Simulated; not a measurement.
Theory: DFT PBE, scalar-relativistic, plane waves, PAW, and for the lanthanide a 4f-in-core norm-conserving potential. Settings: cutoff 660 eV, Γ-centred meshes spaced at most about 0.3 Å⁻¹, and about 0.25 Å⁻¹ or finer for metals (2π included), Gaussian smearing. No spin polarisation.

All energies are static (0 K, no zero-point motion).

Question: Order these relaxed structures of Pr2B by energy, lowest first, with the energy over the lowest of them.
1.

```
Pr B
1.0
     6.60386    0.00000    0.00000
     0.00000    6.71317    0.00000
     0.00000    0.00000    3.75662
Pr B
4 2
Direct
  0.25997 0.32265 0.00000
  0.74003 0.67735 0.00000
  0.75997 0.17735 0.50000
  0.24003 0.82265 0.50000
  0.00000 0.00000 0.00000
  0.50000 0.50000 0.50000
```

2.

```
Pr B
1.0
     1.90837   -6.00005    0.00000
     1.90837    6.00005    0.00000
     0.00000    0.00000    6.71533
Pr B
4 2
Direct
  0.00000 0.00000 0.00000
  0.00000 0.00000 0.50000
  0.26993 0.73007 0.75000
  0.73007 0.26993 0.25000
  0.60643 0.39356 0.75000
  0.39356 0.60643 0.25000
```

3.

```
Pr B
1.0
     4.58593    0.00000    0.00000
     0.00000    4.58593    0.00000
     0.00000    0.00000    3.77186
Pr B
2 1
Direct
  0.50000 0.00000 0.66030
  0.00000 0.50000 0.33970
  0.00000 0.00000 0.00000
```

Answer: 2 (0 meV/atom), 1 (19 meV/atom), 3 (42 meV/atom). Forms: cell 2 Cmcm; cell 1 anti-CaCl2 type, Pnnm; cell 3 P-4m2. Counting B atoms around Pr (those within 1.25 times the shortest such distance or 1.15 times the sum of covalent radii; a slash parts the counts of unlike sites): cell 2 has Pr 2/4; cell 1 has Pr 3; cell 3 has Pr 2. All come from invented guesses. The lowest form computed isn't among them: it has the anti-cadmium iodide type, space group P-3m1 (No. 164), 28.9 Å³/atom and lies 19 meV/atom below the best shown. Even the lowest of the cells shown lies +0.19 eV/atom against the elements.

The k mesh leaves some 4 meV/atom of noise in the energy of each metallic cell. Cells relaxed within their symmetry can be saddle points. Some structure types and database cells were kept out of the candidates from the start, so a known form may be missing.

The lanthanide is trivalent by construction, without f bands, f moments or other valences. The reference runs of the other elements, and any phases without the lanthanide, used 420 eV, which shifts energies against them by under 10 meV/atom. The lanthanide's reference is the lowest of its hcp, dhcp and fcc cells.
